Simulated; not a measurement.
All numbers below come from DFT PBE, scalar-relativistic, plane waves, PAW. Cutoff 420 eV, Γ-centred meshes of about 0.25 Å⁻¹ or finer for metals and 0.3 Å⁻¹ for insulators (2π included), Gaussian smearing. No spin polarisation.

Relaxed structures of Zn₂Cd₃Se, with energies over the first row. Coordination counts Cd or Zn atoms around Se (for each partner element, those within 1.25 times its shortest distance or 1.15 times the sum of covalent radii, where it is the nearest in units of that sum or under 1.3; a plus sign parts groups by distance over the sum of covalent radii).

```csv
#,form,sites,V (Å³/atom),coordination,ΔE (meV/atom)
1,P-4m2,"Zn 2g; Cd 2g, 1c; Se 1a",23.9,Se 4+4,0
2,P-3m1,"Zn 2d; Cd 2d, 1b; Se 1a",22.4,Se 6,2
3,P4mm,"Zn 2c; Cd 1a, 2c; Se 1b",22.7,Se 8,58
4,P4mm,"Zn 2c; Cd 1b, 2c; Se 1b",27.0,Se 5,61
5,P-4m2,"Zn 2g; Cd 2g, 1a; Se 1b",22.0,Se 4+4,64
```

A further structure, relaxed alike:

```yaml
crystal:
  lattice:
    - [3.85566, 0.00000, 0.00000]
    - [0.00000, 3.85566, 0.00000]
    - [0.00000, 0.00000, 8.55454]
  atoms:
    - { symbol: Zn, position: [0.00000, 0.00000, 0.34324] }
    - { symbol: Zn, position: [0.00000, 0.00000, 0.65676] }
    - { symbol: Cd, position: [0.50000, 0.50000, 0.17104] }
    - { symbol: Cd, position: [0.50000, 0.50000, 0.50000] }
    - { symbol: Cd, position: [0.50000, 0.50000, 0.82896] }
    - { symbol: Se, position: [0.00000, 0.00000, 0.00000] }
```

**Question.** Where does it fall in the ranking, and at what energy?

**Answer.** It falls between rows 2 and 3, 21 meV/atom above row 1, with space group P4/mmm (No. 123) and 21.2 Å³/atom. Counting Cd or Zn atoms around Se, this cell has Se 10 and row 1 has Se 4+4. Zn has 1 Zn at 2.68 Å, 1 Se at 2.94 Å and 8 Cd at 3.04–3.10 Å; Cd on a site of symmetry 4mm is surrounded by 2 Cd at 2.81–2.93 Å, 4 Se at 3.09 Å and 4 Zn at 3.10 Å; around Cd on a site of symmetry 4/mmm lie 2 Cd at 2.81 Å and 8 Zn at 3.04 Å; around Se lie 2 Zn at 2.94 Å, 8 Cd at 3.09 Å and 4 Se at 3.86 Å.

The k mesh leaves some 4 meV/atom of noise in the energy of each metallic cell. Row 1 has imaginary phonons (to 34i cm⁻¹ on its k mesh, which matters in a metal), so it may be a saddle point. Other cells relaxed within their symmetry can be saddle points.

Wall-clock times, where recorded: PBE cell relaxation (6 runs, 6 atoms), 3.9 to 12 min each on one thread; PBE phonon run, 15 min on 3 threads. They ran on AMD EPYC 7R43 (Zen 3). Launch command of the longest: `dft run input.yaml --threads 3 --pin off --max-ram 7680MiB --backend cpu --events-out ev --progress --plain --runs-dir out`. The times give a sense of scale, and aren't a controlled comparison. The hosts were shared, and the program was a development build.
